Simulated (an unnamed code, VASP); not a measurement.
## Cross-check of GaAs (GaAs(110)) between VASP and the unnamed code

One calculation is typed for both programs; each brings its own data sets and cutoff. How far apart do they land? The structure shown is the end of the VASP relaxation below.

Calculated with the unnamed code; plane waves, with VASP 6.6.1 beside it; single point at PBE and band structure at PBE.

### 1. Set-up

The cell holds 18 atoms: 9 Ga and 9 As. Cell: a = 3.992 Å, b = 5.646 Å, c = 32.488 Å, α = 90.0°, β = 90.0°, γ = 90.0°. It derives from GaAs. As first built, before any earlier steps moved the atoms (in the runner's words): 9 layers, strained by -2 % in the plane. Vacuum lies along c.

### 2. VASP: relaxation, PBE

This run makes the geometry at which the two programs are then compared.

Lines of VASP's logs that name or quote its potential files are left out.

The input, INCAR:

```
SYSTEM = GaAs
PREC = Normal
ENCUT = 320
EDIFF = 1E-05
NELM = 120
ISMEAR = 0
SIGMA = 0.03
LREAL = Auto
ALGO = Fast
GGA = PE
NBANDS = 54
LORBIT = 11
LWAVE = .FALSE.
LCHARG = .FALSE.
KPAR = 2
NCORE = 2
IBRION = 2
NSW = 60
ISIF = 2
EDIFFG = -0.03
POTIM = 0.4
MAXMIX = 40
IDIPOL = 3
LDIPOL = .TRUE.
DIPOL = 0.5 0.5 0.5
```

The input, POSCAR:

```
GaAs
1.0
    3.9919841175      0.0000000000      0.0000000000
    0.0000000000      5.6455180797      0.0000000000
    0.0000000000      0.0000000000     32.4884969540
Ga As
9 9
Direct
    0.0000000000      0.0000000000      0.2462410000
    0.5000000000      0.5000000000      0.3096807500
    0.0000000000      0.0000000000      0.3731205000
    0.5000000000      0.5000000000      0.4365602500
    0.0000000000      0.0000000000      0.5000000000
    0.5000000000      0.5000000000      0.5634397500
    0.0000000000      0.0000000000      0.6268795000
    0.5000000000      0.5000000000      0.6903192500
    0.0000000000      0.0000000000      0.7537590000
    0.0000000000      0.7500000000      0.3096807500
    0.5000000000      0.2500000000      0.2462410000
    0.0000000000      0.7500000000      0.4365602500
    0.5000000000      0.2500000000      0.3731205000
    0.0000000000      0.7500000000      0.5634397500
    0.5000000000      0.2500000000      0.5000000000
    0.0000000000      0.7500000000      0.6903192500
    0.5000000000      0.2500000000      0.6268795000
    0.5000000000      0.2500000000      0.7537590000
```

The input, KPOINTS:

```
Automatic mesh
0
Gamma
6 4 1
0 0 0
```

PAW data sets: Ga and As (PBE family, release 64).

Started as:

```bash
mpirun -np 4 vasp_std
```

Numbers of over 12 decimals in the logs are rounded to 6 here.

Output:

```text
[banner, memory and clock lines left out]
running    4 mpi-ranks, on    1 nodes
 distrk:  each k-point on    2 cores,    2 groups
 distr:  one band on    2 cores,    1 groups

 POSCAR found type information on POSCAR GaAs
 POSCAR found :  2 types and      18 ions
 LDA part: xc-table for (Slater+PW92), standard interpolation
 POSCAR, INCAR and KPOINTS ok, starting setup
 FFT: planning ... GRIDC
 FFT: planning ... GRID_SOFT
 FFT: planning ... GRID
 WAVECAR not read
 entering main loop
       N       E                     dE             d eps       ncg     rms          rms(c)
DAV:   1     0.302620719939E+03    0.30262E+03   -0.18516E+04  1296   0.688E+02
DAV:   2    -0.373395225515E+02   -0.33996E+03   -0.32728E+03  1710   0.150E+02
DAV:   3    -0.723122468803E+02   -0.34973E+02   -0.34519E+02  1584   0.503E+01
DAV:   4    -0.736063808589E+02   -0.12941E+01   -0.12904E+01  1720   0.108E+01
DAV:   5    -0.736448208190E+02   -0.38440E-01   -0.38420E-01  1668   0.175E+00    0.112E+01
RMM:   6    -0.717434832249E+02    0.19013E+01   -0.21027E+00  1296   0.317E+00    0.643E+00
RMM:   7    -0.714541539715E+02    0.28933E+00   -0.27220E+00  1297   0.356E+00    0.156E+00
RMM:   8    -0.714090294966E+02    0.45124E-01   -0.40001E-01  1296   0.169E+00    0.457E-01
RMM:   9    -0.713922251164E+02    0.16804E-01   -0.31492E-02  1321   0.551E-01    0.177E-01
RMM:  10    -0.713932449515E+02   -0.10198E-02   -0.83972E-03  1371   0.249E-01    0.115E-01
RMM:  11    -0.713938067868E+02   -0.56184E-03   -0.28994E-03  1338   0.133E-01    0.602E-02
RMM:  12    -0.713942841081E+02   -0.47732E-03   -0.97358E-04  1296   0.907E-02    0.354E-02
RMM:  13    -0.713944952266E+02   -0.21112E-03   -0.47119E-04  1309   0.509E-02    0.143E-02
RMM:  14    -0.713947671878E+02   -0.27196E-03   -0.20705E-04  1242   0.316E-02    0.120E-02
RMM:  15    -0.713948723361E+02   -0.10515E-03   -0.58927E-05  1034   0.178E-02    0.491E-03
RMM:  16    -0.713949246170E+02   -0.52281E-04   -0.29348E-05   946   0.113E-02    0.336E-03
RMM:  17    -0.713949661991E+02   -0.41582E-04   -0.11840E-05   900   0.698E-03    0.204E-03
RMM:  18    -0.713949898128E+02   -0.23614E-04   -0.39761E-06   685   0.377E-03    0.967E-04
RMM:  19    -0.713950212902E+02   -0.31477E-04   -0.22506E-06   591   0.314E-03    0.104E-03
RMM:  20    -0.713950302295E+02   -0.89392E-05   -0.39402E-07   463   0.225E-03
   1 F= -.71395030E+02 E0= -.71394994E+02  d E =-.713950E+02
[... from here on, the cycles between the ionic steps are left out ...]
   2 F= -.71730360E+02 E0= -.71730360E+02  d E =-.335330E+00
   3 F= -.72158115E+02 E0= -.72158115E+02  d E =-.763085E+00
  11 F= -.72778098E+02 E0= -.72778098E+02  d E =-.138547E-01
  12 F= -.72780782E+02 E0= -.72780782E+02  d E =-.165388E-01
  13 F= -.72787001E+02 E0= -.72787001E+02  d E =-.621910E-02
  14 F= -.72787419E+02 E0= -.72787419E+02  d E =-.663702E-02
  15 F= -.72789946E+02 E0= -.72789946E+02  d E =-.252649E-02
  16 F= -.72790004E+02 E0= -.72790004E+02  d E =-.258504E-02
  17 F= -.72792124E+02 E0= -.72792124E+02  d E =-.212002E-02
  18 F= -.72792258E+02 E0= -.72792258E+02  d E =-.225316E-02
  19 F= -.72793315E+02 E0= -.72793315E+02  d E =-.105745E-02
  20 F= -.72793319E+02 E0= -.72793319E+02  d E =-.106135E-02
 curvature:  -2.21 expect dE=-0.845E-03 dE for cont linesearch -0.216E-05
 trial: gam= 0.58572 g(F)=  0.382E-03 g(S)=  0.000E+00 ort =-0.335E-04 (trialstep = 0.302E+01)
 search vector abs. value=  0.738E-03
 bond charge predicted
       N       E                     dE             d eps       ncg     rms          rms(c)
DAV:   1    -0.727936301972E+02   -0.31468E-03   -0.53818E-02  1302   0.707E-01    0.766E-02
RMM:   2    -0.727938462480E+02   -0.21605E-03   -0.32454E-03  1296   0.167E-01    0.557E-02
RMM:   3    -0.727938402797E+02    0.59684E-05   -0.45827E-04  1300   0.675E-02    0.325E-02
RMM:   4    -0.727938222404E+02    0.18039E-04   -0.12751E-04  1322   0.324E-02    0.232E-02
RMM:   5    -0.727939085134E+02   -0.86273E-04   -0.33367E-05  1018   0.164E-02    0.176E-02
RMM:   6    -0.727939176741E+02   -0.91607E-05   -0.14818E-05   889   0.103E-02
  21 F= -.72793918E+02 E0= -.72793918E+02  d E =-.598765E-03
 trial-energy change:   -0.000599  1 .order   -0.000590   -0.001094   -0.000086
 step:   3.2740(harm=  3.2740)  dis= 0.00747  next Energy=   -72.793913 (dE=-0.594E-03)
 reached required accuracy - stopping structural energy minimisation
```

Hardware: 4 MPI ranks of AMD EPYC 7R43 (Zen 3), shared host.

Parts of OUTCAR (step 2):

```text
ion  position               nearest neighbor table
   1  0.000  0.000  0.246-  11 2.44  11 2.44  10 2.50
   2  0.500  0.500  0.310-  10 2.44  10 2.44  13 2.50  11 2.50
   3  0.000  0.000  0.373-  13 2.44  13 2.44  10 2.50  12 2.50
   4  0.500  0.500  0.437-  12 2.44  12 2.44  15 2.50  13 2.50
   5  0.000  0.000  0.500-  15 2.44  15 2.44  12 2.50  14 2.50
   6  0.500  0.500  0.563-  14 2.44  14 2.44  17 2.50  15 2.50
   7  0.000  0.000  0.627-  17 2.44  17 2.44  14 2.50  16 2.50
   8  0.500  0.500  0.690-  16 2.44  16 2.44  18 2.50  17 2.50
   9  0.000  0.000  0.754-  18 2.44  18 2.44  16 2.50
  10  0.000  0.750  0.310-   2 2.44   2 2.44   3 2.50   1 2.50
  11  0.500  0.250  0.246-   1 2.44   1 2.44   2 2.50
  12  0.000  0.750  0.437-   4 2.44   4 2.44   5 2.50   3 2.50
  13  0.500  0.250  0.373-   3 2.44   3 2.44   4 2.50   2 2.50
  14  0.000  0.750  0.563-   6 2.44   6 2.44   7 2.50   5 2.50
  15  0.500  0.250  0.500-   5 2.44   5 2.44   6 2.50   4 2.50
  16  0.000  0.750  0.690-   8 2.44   8 2.44   9 2.50   7 2.50
  17  0.500  0.250  0.627-   7 2.44   7 2.44   8 2.50   6 2.50
  18  0.500  0.250  0.754-   9 2.44   9 2.44   8 2.50

  LATTYP: Found a simple orthorhombic cell.
 ALAT       =     3.9919841175
 B/A-ratio  =     1.4142135624
 C/A-ratio  =     8.1384334200

 Subroutine GETGRP returns: Found  4 space group operations
 (whereof  4 operations were pure point group operations)

The static configuration has the point symmetry C_2v.

 Found     12 irreducible k-points:

   k-points           NKPTS =     12   k-points in BZ     NKDIM =     12   number of bands    NBANDS=     54

   dimension x,y,z NGX =    18 NGY =   28 NGZ =  144
   dimension x,y,z NGXF=    36 NGYF=   56 NGZF=  288

   ENCUT  =  320.0 eV  23.52 Ry    4.85 a.u.   5.82  8.23 47.39*2*pi/ulx,y,z

   NELECT =      72.0000    total number of electrons

 k-points in reciprocal lattice and weights: Automatic mesh
   0.00000000  0.00000000  0.00000000       0.042
   0.16666667  0.00000000  0.00000000       0.083
   0.33333333  0.00000000  0.00000000       0.083
   0.50000000  0.00000000  0.00000000       0.042
   0.00000000  0.25000000  0.00000000       0.083
   0.16666667  0.25000000  0.00000000       0.167
   0.33333333  0.25000000  0.00000000       0.167
   0.50000000  0.25000000  0.00000000       0.083
   0.00000000  0.50000000  0.00000000       0.042
   0.16666667  0.50000000  0.00000000       0.083
   0.33333333  0.50000000  0.00000000       0.083
   0.50000000  0.50000000  0.00000000       0.042

 dipolmoment           0.000000      0.000000     -0.000000 electrons x Angstroem

 average (electrostatic) potential at core
       1 -18.2103       2 -17.9932       3 -17.9701       4 -17.9831       5 -17.9684
       6 -17.9831       7 -17.9701       8 -17.9932       9 -18.2103      10 -54.8600
      11 -54.5504      12 -54.8069      13 -54.7877      14 -54.8069      15 -54.8025
      16 -54.8600      17 -54.7877      18 -54.5504

 E-fermi :  -0.3968

 k-point     1 :       0.0000    0.0000    0.0000
  band No.  band energies     occupation
    ...
     32      -1.0535      2.00000
     33      -0.8883      2.00000
     34      -0.8651      2.00000
     35      -0.6474      2.00000
     36      -0.5325      2.00000
     37       0.1687      0.00000
     38       0.8437      0.00000
     39       0.9357      0.00000
     40       1.1212      0.00000
     41       1.1777      0.00000
    ...

 k-point     2 :       0.1667    0.0000    0.0000
  band No.  band energies     occupation
    ...
     32      -1.8180      2.00000
     33      -1.5844      2.00000
     34      -1.5088      2.00000
     35      -1.2187      2.00000
     36      -1.1142      2.00000
     37       0.9576      0.00000
     38       1.1582      0.00000
     39       1.3526      0.00000
     40       1.8788      0.00000
     41       2.0010      0.00000
    ...

 k-point     3 :       0.3333    0.0000    0.0000
  band No.  band energies     occupation
    ...
     32      -2.3906      2.00000
     33      -2.2120      2.00000
     34      -2.0045      2.00000
     35      -1.7481      2.00000
     36      -1.4331      2.00000
     37       0.6491      0.00000
     38       0.7887      0.00000
     39       1.2610      0.00000
     40       1.4642      0.00000
     41       1.5911      0.00000
    ...

  Total        5.9360442      3.8917107     -0.4298562      0.0000000      0.0000000      0.0000000
  in kB       12.9892921      8.5158677     -0.9406141      0.0000000      0.0000000      0.0000000
  external PRESSURE =       6.8548485 kB  Pullay stress =       0.0000000 kB

  energy-cutoff  :      320.00
  volume of cell :      732.19
      direct lattice vectors                 reciprocal lattice vectors
     3.991984117  0.000000000  0.000000000     0.250501999  0.000000000  0.000000000
     0.000000000  5.645518080  0.000000000     0.000000000  0.177131662  0.000000000
     0.000000000  0.000000000 32.488496954     0.000000000  0.000000000  0.030780125

 POSITION                                       TOTAL-FORCE (eV/Angst)
 -----------------------------------------------------------------------------------
      0.00000      0.32850      8.44136        -0.000000     -0.000922     -0.003339
      1.99599      2.70998      9.93278        -0.000000      0.005006      0.014076
      0.00000      5.57487     12.15009        -0.000000      0.006255     -0.012026
      1.99599      2.74832     14.16149         0.000000      0.002213     -0.008256
      0.00000      5.58593     16.24425        -0.000000     -0.011285      0.000000
      1.99599      2.74832     18.32701         0.000000      0.002213      0.008256
      0.00000      5.57487     20.33841        -0.000000      0.006255      0.012026
      1.99599      2.70998     22.55572        -0.000000      0.005006     -0.014076
      0.00000      0.32850     24.04714        -0.000000     -0.000922      0.003339
      3.99198      4.16075     10.08841        -0.000000      0.014513      0.003896
      1.99599      1.53725      7.71107        -0.000000      0.006659      0.011830
      0.00000      4.18701     14.19740        -0.000000      0.000032     -0.016792
      1.99599      1.38161     12.07504         0.000000     -0.018311      0.010409
      0.00000      4.18701     18.29110        -0.000000      0.000032      0.016792
      1.99599      1.37851     16.24425        -0.000000     -0.019605      0.000000
      3.99198      4.16075     22.40008        -0.000000      0.014513     -0.003896
      1.99599      1.38161     20.41346         0.000000     -0.018311     -0.010409
      1.99599      1.53725     24.77743        -0.000000      0.006659     -0.011830
 -----------------------------------------------------------------------------------
    total drift:                                0.000000     -0.018338     -0.000001

  FREE ENERGIE OF THE ION-ELECTRON SYSTEM (eV)
  ---------------------------------------------------
  free  energy   TOTEN  =       -72.7939176741 eV

  energy  without entropy=      -72.7939176741  energy(sigma->0) =      -72.79391767

 reached required accuracy - stopping structural energy minimisation

 vacuum level on the upper side and lower side of the slab         4.182         4.182

 total charge
# of ion       s       p       d       tot
------------------------------------------
    1        1.152   0.995   0.101   2.249
    2        1.083   1.127   0.127   2.337
    3        1.087   1.152   0.129   2.368
    4        1.086   1.151   0.129   2.366
    5        1.087   1.165   0.132   2.383
    6        1.086   1.151   0.129   2.366
    7        1.087   1.152   0.129   2.368
    8        1.083   1.127   0.127   2.337
    9        1.152   0.995   0.101   2.249
   10        1.217   1.575   0.027   2.819
   11        1.265   1.471   0.023   2.760
   12        1.214   1.583   0.027   2.824
   13        1.216   1.568   0.026   2.810
   14        1.214   1.583   0.027   2.824
   15        1.214   1.578   0.026   2.819
   16        1.217   1.575   0.027   2.819
   17        1.216   1.568   0.026   2.810
   18        1.265   1.471   0.023   2.760
--------------------------------------------------
tot         20.944  23.987   1.337  46.268

[... 3 further parts left out ...]
```

The gap is read on the k-mesh alone, so it is an upper bound where the band edges lie off the mesh. The data set Ga keeps the semicore shell frozen, which is cheaper and a little less accurate. The run keeps the 4 symmetry operations of its start, so it cannot find a distortion of lower symmetry.

(Part 1 of 3 ends here.)

[Lines on the potential files, build, host, timing and source positions are cut from VASP's logs without a mark.]

[Logs are printed without paths, hosts, clocks, repeated set-up lines and the standing remarks that a program may print on its own settings, such as how far it seeks lower states.]

[Hosts, paths, dates, database ids (printed as entryN), source tags and the programs' standing remarks are cut or masked in the printed files.]
